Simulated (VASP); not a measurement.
The system is Ti2Ga3.

```xyz
5
Lattice="4.2400 0.0000 0.0000 -2.1200 3.6719 0.0000 0.0000 0.0000 5.1500" Properties=species:S:1:pos:R:3 pbc="T T T"
Ti    0.0000    2.4480    0.7673
Ti    2.1200    1.2240    4.3826
Ga    0.0000    0.0000    0.0000
Ga    2.1200    1.2240    1.8128
Ga    0.0000    2.4480    3.3372
```

The cell was built by a generator and needn't be a form met in nature.

| Item | Value |
| --- | --- |
| Program | VASP 6.6.1 |
| Task | relaxation of cell and atoms |
| Functional | PBE |
| Potentials or basis | VASP PAW PBE potentials, release 64 (Ti_sv, Ga_d) |
| Cutoff | 520 eV |
| k mesh | 5 × 5 × 4 |
| Occupations | gaussian, width 0.15 eV |
| Spin | no spin polarisation |

At the start: pressure 14.1 GPa; volume 16.04 Å³/atom.

Task: How do energy, volume and symmetry change on relaxing?

Result: Over 17 steps the energy falls by 94.7 meV/atom and the volume is 18.03 Å³/atom (+12.4 %); space group P-3m1 (No. 164, to 0.05 Å).

Step by step:
```csv
step,energy change (eV),largest force (eV/Å),pressure (GPa),volume (Å³)
1,0.0000,0.7488,14.05,80.18
2,-0.1986,0.5441,-6.04,97.62
3,-0.4425,0.2311,0.68,89.43
4,-0.4450,0.2451,0.14,90.22
5,-0.4450,0.2526,-1.05,90.43
6,-0.4478,0.2312,-0.08,89.01
7,-0.4413,0.2341,2.32,88.07
8,-0.4459,0.2447,2.00,88.71
9,-0.4470,0.2635,0.90,88.89
10,-0.4541,0.1772,1.53,88.85
11,-0.4614,0.1378,1.80,88.78
12,-0.4718,0.0878,1.40,89.82
13,-0.4580,0.0779,-1.99,92.99
14,-0.4752,0.0896,-3.61,91.22
15,-0.4740,0.0861,-1.64,90.28
16,-0.4732,0.1195,0.45,90.08
17,-0.4736,0.0487,0.02,90.15
```

Final structure:
```yaml
crystal:
  lattice:
    - [4.37590, 0.00000, 0.00000]
    - [-2.18795, 3.78964, 0.00000]
    - [0.00000, 0.00000, 5.43648]
  atoms:
    - { symbol: Ti, position: [0.33333, 0.66667, 0.14429] }
    - { symbol: Ti, position: [0.66667, 0.33333, 0.85571] }
    - { symbol: Ga, position: [0.00000, 0.00000, 0.00000] }
    - { symbol: Ga, position: [0.66667, 0.33333, 0.36569] }
    - { symbol: Ga, position: [0.33333, 0.66667, 0.63431] }
```

The PBE cell relaxation behind this (5 atoms in its input) needed 2.9 min of wall time on 2 MPI ranks of Intel Xeon Platinum 8488C (Sapphire Rapids). Launch command: `mpirun -np 2 vasp_std > vasp.out`. The host was shared with other jobs, which can slow a run.
